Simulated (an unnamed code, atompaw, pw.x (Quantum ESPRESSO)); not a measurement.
## Equation-of-state test of one PAW (atompaw) potential (arsenic (As))

- Element: arsenic
- Generator: atompaw 4.2.0.5
- Type: PAW
- Functional: PBE
- Relativity: scalar-relativistic
- Frozen core: [Ar] 3d10
- Valence charge: 5
- Reference configuration: 4s2 4p3
- Partial waves: 4s (bound): rc 1.75 bohr; 4s channel at -0.5 Ry: rc 1.75 bohr; 4p (bound): rc 2.35 bohr; 4p channel at 1.55 Ry: rc 2.35 bohr; 4d channel at 0.45 Ry: rc 2.35 bohr
- Local potential: troulliermartins scheme with l = 3 at 0.5 Ry, radius 2.25 bohr
- Core correction: smooth core density matched at 1.70 bohr
- Augmentation charge: besselshape compensation charge, radius 1.75 bohr; PAW radius 2.35 bohr; waves and projectors: custom polynom vanderbiltortho

Crystal test: fcc As in pw.x 7.5, no spin, 13³ k-points, Fermi–Dirac smearing 0.01 Ry, cutoffs 40/400 Ry. The lattice is a test structure that the element need not adopt, and mesh and smearing are coarse.

pw.x input:

```
&control
  calculation='scf', prefix='x', pseudo_dir='./', outdir='./tmp', tstress=.true., disk_io='low'
/
&system
  ibrav=0, nat=1, ntyp=1, ecutwfc=40, ecutrho=400, nbnd=9,
  occupations='smearing', smearing='fd', degauss=0.01
/
&electrons
  conv_thr=1e-09, mixing_beta=0.4, electron_maxstep=70
/
ATOMIC_SPECIES
As 1.0 As.UPF
CELL_PARAMETERS angstrom
  0.00000000 2.13285444 2.13285444
  2.13285444 0.00000000 2.13285444
  2.13285444 2.13285444 0.00000000
ATOMIC_POSITIONS crystal
As 0.0000 0.0000 0.0000
K_POINTS automatic
13 13 13 0 0 0
```

```bash
pw.x < As.scf.in > As.scf.out
```

Question: How does the run end?

Answer: Failed: no self-consistency to 1e-9 Ry within 70 iterations. Note: ghost state, extra bound levels that the all-electron valence spectrum of the same l lacks: s at -92.1 eV. A true bound ghost makes a file unfit for plane-wave use. The log shows:

```
     charge density cutoff     =     400.0000  Ry
     scf convergence threshold =      1.0E-09
     Exchange-correlation= SLA PW PBX PBC
     number of k points=    84  Fermi-Dirac smearing, width (Ry)=  0.0100
     negative rho (up, down):  1.020E-02 0.000E+00
     iteration #  1     ecut=    40.00 Ry     beta= 0.40
     negative rho (up, down):  8.392E+00 0.000E+00
     total energy              =    -170.08131573 Ry
     estimated scf accuracy    <     647.98150860 Ry
     iteration #  2     ecut=    40.00 Ry     beta= 0.40
     negative rho (up, down):  6.733E+00 0.000E+00
     total energy              =    2170.82503430 Ry
     estimated scf accuracy    <    6509.87707429 Ry
     iteration #  3     ecut=    40.00 Ry     beta= 0.40
     negative rho (up, down):  6.551E+00 0.000E+00
     total energy              =     -94.75670258 Ry
     estimated scf accuracy    <      20.80923833 Ry
     iteration #  4     ecut=    40.00 Ry     beta= 0.40
     negative rho (up, down):  6.402E+00 0.000E+00
     total energy              =     -93.06899234 Ry
     estimated scf accuracy    <      24.80845058 Ry
     [... 62 iterations left out ...]
     iteration # 67     ecut=    40.00 Ry     beta= 0.40
     negative rho (up, down):  3.762E+00 0.000E+00
     total energy              =    -181.93588904 Ry
     estimated scf accuracy    <     245.15642911 Ry
     iteration # 68     ecut=    40.00 Ry     beta= 0.40
     negative rho (up, down):  3.839E+00 0.000E+00
     total energy              =    -191.07312525 Ry
     estimated scf accuracy    <     259.96787204 Ry
     iteration # 69     ecut=    40.00 Ry     beta= 0.40
     negative rho (up, down):  1.117E+00 0.000E+00
     total energy              =    -151.01701561 Ry
     estimated scf accuracy    <     334.74221490 Ry
     iteration # 70     ecut=    40.00 Ry     beta= 0.40
     negative rho (up, down):  6.573E-01 0.000E+00
     total energy              =    -174.64185728 Ry
     estimated scf accuracy    <       0.53603810 Ry
     convergence NOT achieved after  70 iterations: stopping
```
